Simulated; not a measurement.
# Si: the cost of one run

The runs shown are made with an electronic-structure code. PAW datasets, plane waves, zero pressure. No spin polarisation and no zero-point or thermal motion.

## (1) The cell

This is the cell as the run starts from it, not yet at rest; its lengths are not the crystal's.

The symmetry is Fd-3m (No. 227, cubic); conventional cell a = 5.127 Å, 16.84 Å³ an atom. Around Si lie 4 Si at 2.22 Å.

Coordinates:

```cif
data_structure
_symmetry_space_group_name_H-M 'Fd-3m:1'
_symmetry_Int_Tables_number 227
_cell_length_a 5.1269
_cell_length_b 5.1269
_cell_length_c 5.1269
_cell_angle_alpha 90.000
_cell_angle_beta 90.000
_cell_angle_gamma 90.000
_cell_volume 134.76
loop_
_atom_site_label
_atom_site_type_symbol
_atom_site_symmetry_multiplicity
_atom_site_Wyckoff_symbol
_atom_site_fract_x
_atom_site_fract_y
_atom_site_fract_z
_atom_site_occupancy
Si1 Si 8 b 0.00000 0.00000 0.50000 1
```

## (2) PBE: cell and atoms

input.yaml

```yaml
crystal:
  lattice:
    - [0.0, 2.5634351952, 2.5634351952]
    - [2.5634351952, 0.0, 2.5634351952]
    - [2.5634351952, 2.5634351952, 0.0]
  atoms:
    - { symbol: Si, position: [0.0, 0.0, 0.0] }
    - { symbol: Si, position: [0.25, 0.25, 0.25] }
kpoints:
  mp_grid: { grid: [8, 8, 8] }
hamiltonian:
  xc: pbe
scf:
  occupations: { method: fermi_dirac, width: 0.02 }
relax:
  f_tol: 0.005
  cell: {}
```

The run is started by

```console
dft run input.yaml --threads 2 --pin off --max-ram 2211MiB --backend cpu --events-out ev --progress --plain --runs-dir out
```

Q: Estimate wall time and peak memory on 2 threads of Arm Neoverse V1, shared host.

About 2.7 s, with a peak of 0.28 GiB.
